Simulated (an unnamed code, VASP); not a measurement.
## HgS in VASP and in the unnamed code

The input INCAR:

```
PREC     = Accurate       # precision mode
ENCUT    = 520            # plane-wave cutoff, eV
EDIFF    = 1E-7           # SCF threshold, eV
ISMEAR   = -1             # smearing method
SIGMA    = 0.05           # smearing width, eV
LREAL    = False          # projectors in reciprocal space
LASPH    = True           # aspherical terms in the spheres
NELM     = 100            # most SCF steps
ALGO     = Normal         # electronic algorithm
ISIF     = 2              # what is computed and relaxed
LWAVE    = False          # write WAVECAR
LCHARG   = False          # write CHGCAR
GGA      = PE             # functional
NBANDS   = 16             # bands
```

The input KPOINTS:

```
Automatic mesh
0
Gamma
  8 8 8
```

The input POSCAR:

```
HgS
1.0
    3.8929332985      0.0000000000      0.0000000000
   -1.9464615834      3.3713791006      0.0000000000
    0.0000000000      0.0000000000      3.5377297431
Hg S
1 1
Direct
    0.0000000000      0.0000000000      0.0000000000
    0.3333300000      0.6666700000      0.5000000000
```

input.yaml

```yaml
crystal:
  lattice:
    - [3.8929332985, 0.0, 0.0]
    - [-1.9464615834, 3.3713791006, 0.0]
    - [0.0, 0.0, 3.5377297431]
  atoms:
    - { symbol: Hg, position: [0.0, 0.0, 0.0] }
    - { symbol: S, position: [0.33333, 0.66667, 0.5] }
hamiltonian:
  xc: pbe
  pseudopotentials: { kind: paw }
kpoints:
  mp_grid: { grid: [8, 8, 8] }
scf:
  occupations: { method: fermi_dirac, width: 0.05 }
output:
  forces: true
  stress: true
  eigenvalues: true
```

Change from the starting cell: volume scaled by 1.04.

Alike in both runs: task single point; functional PBE; k mesh 8 × 8 × 8; occupations fermi-dirac, width 0.05 eV; no spin polarisation.

|  | VASP | unnamed code |
| --- | --- | --- |
| version | VASP 6.6.1 | unnamed code |
| potentials or method | VASP PAW PBE potentials, release 64 (Hg, S) | unnamed-code PAW |
| plane-wave cutoff (eV) | 520 | 420 |
| valence electrons in the cell | 18 | 26 |

The unnamed code gave:

```
gap on the k mesh at the Fermi level (eV)       : none
pressure (GPa)                                  : -2.1
largest component of the traceless stress (GPa) : 0.66
```

Question: Which values does VASP return?

Answer: gap on the k mesh at the Fermi level (eV): none; pressure (GPa): -1.9; largest component of the traceless stress (GPa): 0.61.

A gap of «none» marks a metal or a gap that the smearing closes. The two sets of potentials don't hold the same shells in valence.

The runs have no spin-orbit coupling, so splittings on Hg are missing.

How long it took:

|  | VASP | unnamed code |
| --- | --- | --- |
| wall time | not given | 1.8 s |
| run on | 1 core | 1 thread |
| processor | Intel Xeon Platinum 8488C (Sapphire Rapids) | Intel Xeon at 2.3 GHz |
| launch command | `mpirun -np 1 vasp_std > vasp.out` | `dft run input.yaml --threads 1 --pin off --max-ram 3584MiB --backend cpu --events-out ev --progress --plain --runs-dir out` |

Each run was timed once on a shared host, so it is rough. A time includes anything else that the run computed. The unnamed code was a development build. These times show the scale of the cost.
